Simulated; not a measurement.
## LaSe: single point, PBE (computed with an electronic-structure code, plane waves, PAW)

```xyz
2
Lattice="0.0000 3.0240 3.0240 3.0240 0.0000 3.0240 3.0240 3.0240 0.0000" Properties=species:S:1:pos:R:3 pbc="T T T"
La    3.0240    3.0240    3.0240
Se    0.0000    0.0000    0.0000
```

Run with:

```bash
dft run input.yaml --threads 4 --pin off --max-ram 6144MiB --backend cpu --events-out ev --progress --plain --runs-dir out
```

input.yaml:

```yaml
crystal:
  lattice:
    - [0.0, 3.0240000793, 3.0240000793]
    - [3.0240000793, 0.0, 3.0240000793]
    - [3.0240000793, 3.0240000793, 0.0]
  atoms:
    - { symbol: La, position: [0.5, 0.5, 0.5] }
    - { symbol: Se, position: [0.0, 0.0, 0.0] }
basis:
  ecutwfc: 420
  ecutrho_ratio: 4
kpoints:
  mp_grid: { grid: [4, 4, 4] }
hamiltonian:
  xc: pbe
scf:
  occupations: { method: gaussian, width: 0.05 }
  n_extra_bands: 19
output:
  forces: true
  stress: true
  eigenvalues: true
  populations: true
  hubbard: { sites: [{ species: La, l: f }] }
  dos: { projected: true, de: 0.02 }
  write_density: true
  write_potential: true
  elf: true
  volumetric_format: npy
```

Output (shortened):

```
La: projections on atomic orbitals take those of the free atom [Kr 4d10] 4f0 5s2 5p6 5d1 6s2, of charge +0.00 (hamiltonian.pseudopotentials.projection_atoms); the dataset's partial waves leave at most 1.9e-5 of an orbital's norm unspanned inside its sphere
scf.n_extra_bands = 19 over 14 filled bands (N_el = 27.0): the run solves 33 bands
Engine: dft, aarch64-unknown-linux-gnu
Crystal: 2 atoms, lattice volume = 55.306 Å³
Basis set: ecut = 420 eV, 1067 PW (Γ), exchange–correlation on 60×60×60 points (8 copies of the dense FFT grid, shifted against one another)
Bands: 33, of which v1, the nominal top of the filled ones, is band 14 counted from 1 (13 counted from 0)
Symmetry: 48 space group operations
Space group: Fm-3m (ITA 225), of the structure as read, at distance tolerance 3.8e-5 Å
k-points: 8 of 64
[…]
SCF iter   6: F=-11723.152224 eV  HF=-11723.152224 eV  |F-HF|=5.19e-8  |Δ(HF+E_count)|=   1.37e-7  Δρ=9.15e-6  dr2=6.09e-8  ethr=3.70e-10  ⟨swp⟩=12.5  Hψ=1774  notcnv=0
SCF 1 converged in 6 iterations: F = -11723.152224 eV  dr2 = 6.09e-8
  greatest PAW one-centre occupation: 1.000 electrons in one spin orbital (limit 2), on the Se atom at site 1 (counted from 0), in its partial waves of l = 2
SCF converged after 6 iterations
Free energy (F): -11723.152224 eV
Harris-Foulkes:  -11723.152224 eV  (|F-HF|=5.19e-8)
Internal energy: -11723.149862 eV  (E = F + TS)
E sigma→0 (E₀):  -11723.151043 eV
Entropy (-TS):   -0.002362 eV (-1.181 meV/atom)
Fermi energy:    11.996605 eV
--- Forces (eV/Å), atoms counted from 1 ---
  atom   1  La     0.00000000    -0.00000000     0.00000000
  atom   2  Se    -0.00000000     0.00000000    -0.00000000
--- Stress (GPa, compression-positive) ---
        2.112758      -0.000000       0.000000
       -0.000000       2.112758       0.000000
        0.000000      -0.000000       2.112758
  P = ⅓ Tr σ = 2.1128 GPa (21.128 kbar)
--- Löwdin populations: 2 sites ---
  site symbol       q [e]
     0     La     10.8053
     1     Se     16.1423
  spilling = 0.001940 (of n_electrons = 27.000000)
--- Occupation matrices: 1 shell (Löwdin-built; ε = 2.00e-2, provisional) ---
  La0 f_4F: site group Oh (m-3m)
  La0 f_4F -      Tr n = 0.1277  λ = 0.009 0.014 0.014 0.014 0.025 0.025 0.025  [7× z3 0.14 (T1u 0.43) T1u(0.43)]
  Tr n, λ and their labels are of the run-group-symmetrised matrices; stabiliser: 96 of 96 elements of G0×{1,Θ} (closed), max defect 1.1e-16 at τ = 4.2e-3
```

In short: gap on the mesh zero (metallic on this mesh); pressure 2.1 GPa.

Time: 0.58 s on 4 threads of Arm Neoverse V1, with other jobs on the host, peak memory 0.34 GiB.

Caveats: spin–orbit coupling is left out.
